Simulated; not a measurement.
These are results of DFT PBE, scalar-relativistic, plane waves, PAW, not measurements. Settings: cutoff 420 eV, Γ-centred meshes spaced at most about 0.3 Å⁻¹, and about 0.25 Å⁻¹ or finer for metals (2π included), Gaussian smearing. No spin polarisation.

All energies are static (0 K, no zero-point motion).

Compare these two cells of TeF, each relaxed at this level.

1. Space group I4/mmm (No. 139), tetragonal, a = 5.019 Å, c = 4.306 Å. Te has 2 F at 2.15 Å; F is surrounded by 2 Te at 2.15 Å.

2. Space group Pm-3m (No. 221), cubic, a = 3.265 Å. Around Te lie 8 F at 2.83 Å and 6 Te at 3.26 Å; F has 8 Te at 2.83 Å and 6 F at 3.26 Å (long contacts).

Question: Which form is favoured at zero pressure, and by what margin per atom?

Answer: Cell 2 is lower, by 56 meV/atom. Cell 1 has space group I4/mmm (No. 139), 27.1 Å³/atom and no gap on its mesh; cell 2 has the caesium chloride type, space group Pm-3m (No. 221), 17.4 Å³/atom and no gap. Counting F atoms around Te (those within 1.25 times the shortest such distance or 1.15 times the sum of covalent radii; the shortest distance is added where it is long for a bond), cell 1 has Te 2 and cell 2 has Te 8 from 2.8 Å. Both come from invented guesses. The lowest form computed isn't among them: it has space group P4/mmm (No. 123), 23.1 Å³/atom and lies 0.37 eV/atom below the best shown.

Weakly bound directions are ill-defined at this level, which has no dispersion term (I4/mmm), and this can change margins and order among such cells. These runs have no spin–orbit coupling, which can matter for Te. In I4/mmm, Pm-3m an odd number of electrons in the primitive cell allows no gap without spin; a larger cell or a magnetic state could open one. Cells relaxed within their symmetry can be saddle points. Some types were kept out of the candidates beforehand, so the set may lack a known form.
